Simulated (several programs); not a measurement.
**What each method gives for ZnFBr (Janus 1T monolayer)**

ZnFBr as a Janus 1T monolayer, relaxed with r2SCAN in the unnamed code, was computed with several methods. The sheet's in-plane cell has a = 3.479 Å, b = 3.479 Å (γ = 120.0°), and its outermost atoms lie 2.40 Å apart along the normal. Around Zn lie 3 F at 2.18 Å and 3 Br at 2.53 Å; around F lie 3 Zn at 2.18 Å; around Br lie 3 Zn at 2.53 Å. The structure was generated, not taken from experiment, and needn't be the ground state; spin polarisation is off.

```yaml
crystal:
  lattice:
    - [3.47919, 0.00000, 0.00000]
    - [-1.73959, 3.01307, 0.00000]
    - [0.00000, 0.00000, 28.59391]
  atoms:
    - { symbol: Zn, position: [0.00000, 0.00000, 0.32276] }
    - { symbol: F, position: [0.33333, 0.66667, 0.35274] }
    - { symbol: Br, position: [0.66667, 0.33333, 0.26876] }
```
Two periodic directions, a and b.

Gaps and times are for a single point on this cell. Times are rough, from shared hosts (Arm Neoverse V1; Arm Neoverse V2), and each method has its own mesh and cell size. PM6 (MOPAC), PM7 (MOPAC), GFN1-xTB (tblite), GFN2-xTB (tblite) treat a cluster of cells at its zone centre, which samples few k points: where these miss a band edge, the gap comes out too large for that reason alone. Gaps from k meshes are read at a limited set of points (mesh, symmetry points, PBE's band edges), so each method's own least gap may be somewhat smaller. xTB and the PM methods were fitted mostly to molecules, and can miss a solid's gap by electronvolts. Minimal bases can be far off for gaps. Times of the plane-wave ladder aren't listed, since it ran on unlike processors and cards. GLLB-SC's gap includes the derivative discontinuity. d marks a direct gap, i an indirect one (no mark: not told apart), a dash a value that wasn't computed or didn't pass its checks.

```csv
method,kind,gap (eV),atoms computed,processor time
PM7 (MOPAC),semi-empirical,6.93,cluster,–
PM6 (MOPAC),semi-empirical,5.20,cluster,–
GFN1-xTB (tblite),tight binding,3.00,cluster,–
GFN2-xTB (tblite),tight binding,4.21,cluster,–
light PBE (260 eV and a coarse mesh),light plane-wave,2.42 d,3,3.9 s
PBE/single zeta (GPAW),small basis,2.55 d,3,–
LDA,semilocal,2.20 d,3,–
PBE,semilocal,2.39 d,3,–
r2SCAN,semilocal,2.94 d,3,–
GLLB-SC (GPAW),model potential,4.35,3,–
PBE+SOC,semilocal,2.21 d,3,–
PBE0,hybrid,4.40 d,3,–
HSE06,hybrid,3.68 d,3,–
r2SCANh,hybrid,3.66 d,3,–
r2SCAN0,hybrid,4.75 d,3,–
HSE06+SOC,hybrid,3.48 d,3,–
```

Against HSE06 (3.68 eV) and with closed or daggered gaps left aside, the nearest gap at the points sampled is that of r2SCANh (-0.02 eV) and the farthest that of PM7 (MOPAC) (+3.25 eV). HSE06 is only a yardstick of convenience, and nearness to it can be luck.

Only the rows marked +SOC include spin-orbit coupling.
